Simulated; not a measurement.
The calculation used DFT PBE, scalar-relativistic, plane waves, PAW. All cells share a 420 eV cutoff and Γ-centred k meshes spaced at most about 0.3 Å⁻¹ (about 0.25 or finer for metals, 2π included). No spin polarisation in the final relaxations.

These are static total energies at zero pressure. All come from trial cells, and lower structures may exist.

Question: Order these relaxed structures of Sn3W by energy, lowest first, with the energy over the lowest of them.
A. Space group P4/mmm (No. 123), tetragonal, a = 4.952 Å, c = 3.604 Å. Sn on a site of symmetry mmm has 4 Sn at 3.06 Å, 4 W at 3.06 Å and 6 Sn at 3.50–3.60 Å; around Sn on a site of symmetry 4/mmm lie 8 Sn at 3.06 Å, 4 W at 3.50 Å and 2 Sn at 3.60 Å; around W lie 8 Sn at 3.06 Å, 4 Sn at 3.50 Å and 2 W at 3.60 Å.
B. Space group Fm-3m (No. 225), cubic, a = 7.104 Å. Around Sn on a site of symmetry -43m lie 4 Sn at 3.08 Å, 4 W at 3.08 Å and 6 Sn at 3.55 Å; Sn on a site of symmetry m-3m has 8 Sn at 3.08 Å and 6 W at 3.55 Å; W is surrounded by 8 Sn at 3.08 Å and 6 Sn at 3.55 Å.
C. Space group Pm-3n (No. 223), cubic, a = 5.573 Å. Sn has 2 Sn at 2.79 Å, 4 W at 3.12 Å and 8 Sn at 3.41 Å; W has 12 Sn at 3.12 Å.
D. Space group Pm-3m (No. 221), cubic, a = 5.281 Å. Sn has 2 W at 2.64 Å; W has 6 Sn at 2.64 Å.

Answer: D (0 meV/atom), C (212 meV/atom), A (363 meV/atom), B (424 meV/atom). Forms: D ReO3 type, Pm-3m; C A15 type, Pm-3n; A Sn and W ordered on bcc sites, P4/mmm; B BiF3 (D0_3) type, Fm-3m. Counting all near atoms (those within 1.25 times the shortest distance at each site; a plus sign parts nearer from farther groups): D has Sn 2, W 6; C has Sn 2+12, W 12; A has Sn 8+6, W 8+6; B has Sn 8+6, W 8+6. Even the lowest lies +0.41 eV/atom against the elements.

Spin–orbit coupling, which can matter for W, is left out. Cells relaxed within their symmetry can be saddle points. Some candidate types were left out of the draw beforehand, so a known form may be missing.

Cost: 4 of the runs behind this (PBE cell relaxation; inputs of 4 to 8 atoms) took 43 s to 8.1 min of wall time each, on one thread of Intel Xeon at 2.5 GHz (Skylake/Cascade Lake). Launch command: `dft run input.yaml --threads 1 --pin off --max-ram 2560MiB --backend cpu --events-out ev --progress --plain --runs-dir out`. The hosts were shared, and the program was a development build.
